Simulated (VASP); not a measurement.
A run of VASP 6.6.1 is set up as follows.

The input INCAR:

```
PREC     = Accurate       # precision mode
ENCUT    = 520            # plane-wave cutoff, eV
EDIFF    = 1E-6           # SCF threshold, eV
ISMEAR   = 0              # smearing method
SIGMA    = 0.02           # smearing width, eV
LREAL    = F              # projectors in reciprocal space
LASPH    = T              # aspherical terms in the spheres
NELM     = 100            # most SCF steps
ALGO     = Fast           # electronic algorithm
ISIF     = 2              # what is computed and relaxed
LWAVE    = F              # write WAVECAR
LCHARG   = F              # write CHGCAR
LDIPOL   = T            
IDIPOL   = 3            
DIPOL    = 0.5 0.5 0.500
GGA      = PE             # functional
IVDW     = 12             # dispersion correction
NBANDS   = 26             # bands
```

Contents of KPOINTS:

```
Automatic mesh
0
Gamma
  12 12 1
```

The input POSCAR:

```
GaN
1.0
    3.2066590652      0.0000000000      0.0000000000
   -1.6033295326      2.7770482118      0.0000000000
    0.0000000000      0.0000000000     32.6000000000
Ga N
2 2
Direct
    0.3333333333      0.6666666667      0.4455023003
    0.3333333333      0.6666666667      0.5544976997
    0.6666666667      0.3333333333      0.4450840794
    0.0000000000      0.0000000000      0.5549159206
```

Potentials or basis: VASP PAW PBE potentials, release 64 (Ga_d, N).

Launch:

```bash
$ cat potpaw_PBE.64/Ga_d/POTCAR potpaw_PBE.64/N/POTCAR > POTCAR
$ mpirun -np 1 vasp_std > vasp.out
```

Problem. Estimate the dispersion energy per atom.

Solution. -0.130 eV.

Problem. What does it give for the largest force?

Solution. 0.006 eV/Å.

Forces in eV/Å, atoms in the order of the input:
```
Ga   0.000  0.000 -0.006
Ga   0.000  0.000  0.006
N    0.000  0.000  0.002
N    0.000  0.000 -0.002
```

Timing: the PBE+D3(BJ) single point behind this (4 atoms in its input) took 2.8 min (wall time) on one MPI rank of Intel Xeon 6975P-C (Granite Rapids). The host was shared with other jobs.
